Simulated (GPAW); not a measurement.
# Mg in GPAW: the effect of functional

The system is Mg.

```
Mg
1.0
     0.00000    3.48350    3.48350
     3.48350    0.00000    3.48350
     3.48350    3.48350    0.00000
Mg
3
Direct
  0.00000 0.00000 0.00000
  0.25000 0.25000 0.25000
  0.75000 0.75000 0.75000
```

The cell was built by a generator and needn't be a form met in nature.

Alike in all runs:

* Program: GPAW 26.7.0
* Task: relaxation of cell and atoms
* Cutoff: 800 eV
* Basis: pw
* k mesh: 7 × 7 × 7
* Occupations: fermi-dirac, width 0.05 eV
* Spin: no spin polarisation

Each run relaxes the cell or the atoms first.

Task: One run gave: relaxed volume 27.47 Å³/atom. Which functional did it use?
A. BLYP
B. RPBE
C. LDA
D. PBEsol
E. revPBE

Result: D.

```tsv
functional	potentials or basis	relaxed volume (Å³/atom)
LDA	the program's PAW data sets (release 1.2.1) made for this functional	26.46
PBE	GPAW PAW data sets (gpaw-data 1.2.1)	28.18
PBEsol	PAW data sets generated in the run's folder for this functional	27.47
RPBE	the program's PAW data sets (release 1.2.1) made for this functional	29.00
revPBE	the program's PAW data sets (release 1.2.1) made for this functional	28.84
BLYP	PAW data sets generated in the run's folder for this functional	29.37
```

Caveats: the real-space grid changes only in steps as the cell moves; the relaxation stopped at its first step, so nothing moved (some runs).

Wall-clock times with 3 atoms in the input: PBE cell relaxation, 42 s; PBEsol cell relaxation, 88 s; LDA cell relaxation, 1.8 min; RPBE cell relaxation, 1.8 min; BLYP cell relaxation, 2.2 min; revPBE cell relaxation, 2.3 min. They ran on one thread of Arm Neoverse V1 or Arm Neoverse V2. This isn't a like-for-like benchmark. The hosts were shared with other jobs.
